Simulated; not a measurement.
**YbInAu, settings compared**

The input file (plane waves):

```yaml
crystal:
  lattice:
    - [3.8232197, 6.6220092, 0.0]
    - [-3.8232197, 6.6220092, 0.0]
    - [0.0, 0.0, 3.88191542]
  atoms:
    - { symbol: Yb, position: [0.585, 0.415, 0.5] }
    - { symbol: Yb, position: [0.415, 0.0, 0.5] }
    - { symbol: Yb, position: [0.0, 0.585, 0.5] }
    - { symbol: In, position: [0.245, 0.755, 0.0] }
    - { symbol: In, position: [0.755, 0.0, 0.0] }
    - { symbol: In, position: [0.0, 0.245, 0.0] }
    - { symbol: Au, position: [0.0, 0.0, 0.5] }
    - { symbol: Au, position: [0.3333, 0.3334, 0.0] }
    - { symbol: Au, position: [0.6667, 0.6666, 0.0] }
  symmetry: { tolerance: 0.0003 }
kpoints:
  mp_grid: { grid: [3, 3, 5], shift: [0, 0, 0] }
magnetization:
  spin_polarized: false
scf:
  occupations: { method: fermi_dirac }
hamiltonian:
  pseudopotentials: { kind: paw }
  xc: pbe
basis:
  ecutwfc: 420
output:
  forces: true
  stress: true
  eigenvalues: true
```

Run with:

```bash
dft run input.yaml --threads 1 --pin off --max-ram 2560MiB --backend cpu --events-out ev --progress --plain --runs-dir out
```

Origin of the cell: a known structure type with other elements, at an estimated volume, so it need not be a known compound.

The smearing width isn't typed, so it takes its default of 0.1 eV.

Output of this run (shortened):

```
SCF iter   1: F=—  HF=-97632.441248 eV  Δρ=8.40e-3  dr2=1.49e-1  defer=5
SCF iter   2: F=—  HF=-97632.431229 eV  Δρ=3.99e-3  dr2=3.91e-2  defer=12
SCF iter   3: F=—  HF=-97632.427973 eV  Δρ=1.13e-3  dr2=4.81e-3  defer=12
SCF iter   4: F=—  HF=-97632.427458 eV  Δρ=3.44e-4  dr2=5.91e-4  defer=12
SCF iter   5: F=—  HF=-97632.427453 eV  Δρ=1.98e-4  dr2=1.93e-4  defer=12
SCF iter   6: F=—  HF=-97632.427444 eV  Δρ=1.00e-4  dr2=4.61e-5  defer=12
SCF iter   7: F=—  HF=-97632.427517 eV  Δρ=4.54e-5  dr2=3.01e-6  defer=12
SCF iter   8: F=—  HF=-97632.427516 eV  Δρ=1.88e-5  dr2=7.31e-7  defer=12
SCF iter   9: F=—  HF=-97632.427515 eV  Δρ=6.34e-6  dr2=1.46e-7  defer=12
SCF iter  10: F=-97632.427515 eV  HF=-97632.427515 eV  Δρ=2.80e-6  dr2=3.23e-8
SCF 1 converged in 10 iterations: F = -97632.427515 eV  dr2 = 3.23e-8
SCF converged after 10 iterations
Free energy (F): -97632.427515 eV
Harris-Foulkes:  -97632.427515 eV  (|F-HF|=2.20e-8)
Internal energy: -97632.003173 eV  (E = F + TS)
E sigma→0 (E₀):  -97632.215344 eV
Entropy (-TS):   -0.424342 eV (-47.149 meV/atom)
Fermi energy:    15.706346 eV
--- Per-component energies (eV) ---
  E_band       = -446.873895
  E_kinetic    = 3631.231033
  E_local      = -26021.059553  (includes V_loc(G=0)·N_el)
  E_nonlocal   = 2936.872252
  E_hartree    = 11188.328576
  E_xc         = -1836.577691
  E_vxc        = -1756.089323  (∫ρ·V_xc dr)
  E_paw        = -63626.782025  (= ΣΔE_a)
  E_vpaw       = -1614.491308  (= ΣTr[D̂ρ^β])
  E_aug_tail   = 0.004336  (compensation charges beyond the density's cutoff)
  E_ewald      = -23904.020101
  E_smearing   = -0.424342  (= −TS)
  Σ components = -97632.427515   (vs F -97632.427515, Δ=0.00e0)
--- Forces (eV/Å), atoms counted from 1 ---
  atom   1  Yb     0.067034    -0.000000     0.000000
  atom   2  Yb    -0.033517    -0.058053     0.000000
  atom   3  Yb    -0.033517     0.058053     0.000000
  atom   4  In     1.060718     0.000000     0.000000
  atom   5  In    -0.530359    -0.918609     0.000000
  atom   6  In    -0.530359     0.918609     0.000000
  atom   7  Au    -0.000000     0.000000     0.000000
  atom   8  Au     0.000000     0.000000     0.000000
  atom   9  Au     0.000000    -0.000000     0.000000
  max |Σ_I F_I| component: 2.54e-16 eV/Å
--- Stress (GPa, compression-positive) ---
        6.725053      -0.000000       0.000000
        0.000000       6.725053       0.000000
        0.000000       0.000000       9.988222
  P = ⅓ Tr σ = 7.8128 GPa (78.128 kbar)
```

The same input was run again with these changes:

1. `kpoints.mp_grid.grid` [3, 3, 5] → [2, 2, 4]; `scf.convergence.dr2_threshold` default → 1.0e-09
2. `hamiltonian.dispersion` default → d3bjatm; `hamiltonian.hubbard` default → { sites: [{ species: Au, l: d, u_eff: 6.0 }], double_counting: amf }
3. `scf.mixing.algorithm` default → broyden; `scf.mixing.beta` default → 0.5; `scf.mixing.ndim` default → 4; `basis.ecutrho_ratio` default → 9; `scf.convergence.dr2_threshold` default → 1.0e-08
4. `kpoints.mp_grid.shift` [0, 0, 0] → [0.5, 0.5, 0.5]

| run | end | SCF iterations | P (GPa) | max force component (eV/Å) | moment (μB) | ΔE(σ→0) (meV/atom) |
| --- | --- | --- | --- | --- | --- | --- |
| base | converged | 10 | 7.81 | 1.061 | – | 0 |
| 1 | converged | 12 | 7.50 | 1.166 | – | 0.84 |
| 2 | converged | 18 | 4.79 | 1.063 | – | – |
| 3 | converged | 17 | 7.81 | 1.061 | – | 0.03 |
| 4 | converged | 9 | 7.71 | 1.380 | – | 14.14 |

Energies are compared only where functional, datasets, charge and starting cell are the same.

Not properties of the system: run 1 (too coarse or loose: `kpoints.mp_grid.grid` = [2, 2, 4]).

Caveats of the base run: f shells without a U or exact exchange are poorly placed; no spin polarisation, so a magnetic state may lie lower; no spin-orbit coupling, though heavy elements are present; the k mesh is coarse if the cell is a metal.

Run 4: the k mesh keeps only part of the crystal's symmetry.

Time of the base run: 17 s of wall time on 1 CPU thread(s) of a shared host, from the program's own first density.
